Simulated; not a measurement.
## Compounds of Te: energies of formation from the elements

All-electron LAPW under PBEsol, scalar-relativistic, energies extrapolated to zero smearing, at cells relaxed on PAW files: CuTe (Pmmn), a = 3.18 Å, b = 3.97 Å, c = 6.98 Å, α = 90.00°, β = 90.00°, γ = 90.00°; YTe (Fm-3m), a = 6.08 Å, b = 6.08 Å, c = 6.08 Å, α = 90.00°, β = 90.00°, γ = 90.00°; HfTe₂ (P-3m1), a = 3.88 Å, b = 3.88 Å, c = 6.61 Å, α = 90.00°, β = 90.00°, γ = 120.00°; TePb (Pm-3m), a = 3.91 Å, b = 3.91 Å, c = 3.91 Å, α = 90.00°, β = 90.00°, γ = 90.00°.

The elements are taken as Cu fcc, Hf hcp, Pb fcc, Te trigonal Te, Y hcp, by the same method, without zero-point or thermal terms. The functional lacks long-range dispersion, which matters for the layered or molecular reference states. The PAW files were made under PBE. The structures needn't be the ground states, and some are hypothetical. Spin–orbit coupling is left out, and cells without a listed moment are non-magnetic or ran without spin. k spacings are 0.16 to 0.3 Å⁻¹, smearing 0.02 to 0.05 eV.

```
     compound  ΔE LAPW (eV/atom)  PAW − LAPW (meV/atom)  V (Å³/atom)
  CuTe (Pmmn)             -0.047                    0.0        22.00
  YTe (Fm-3m)                  ?                   -0.7        28.09
HfTe₂ (P-3m1)             -0.812                   -0.8        28.67
 TePb (Pm-3m)                  ?                   -0.6        29.82
```

Task: Give the missing entry: row "YTe (Fm-3m)", column "ΔE LAPW (eV/atom)".

Result: -1.380.

Task: Fill in "ΔE LAPW (eV/atom)" for the row "TePb (Pm-3m)".

Result: -0.177.

Cost: 10 timed runs behind this (inputs of 2 to 4 atoms) took 5.9 s to 2.6 min of wall time each (median 25 s), on one thread of various Arm Neoverse and Intel Xeon processors. Launch command of the longest: `dft run input.yaml --threads 1 --pin off --max-ram 3072MiB --backend cpu --events-out ev --progress --plain --runs-dir out`. The hosts were shared, and the program was a development build.
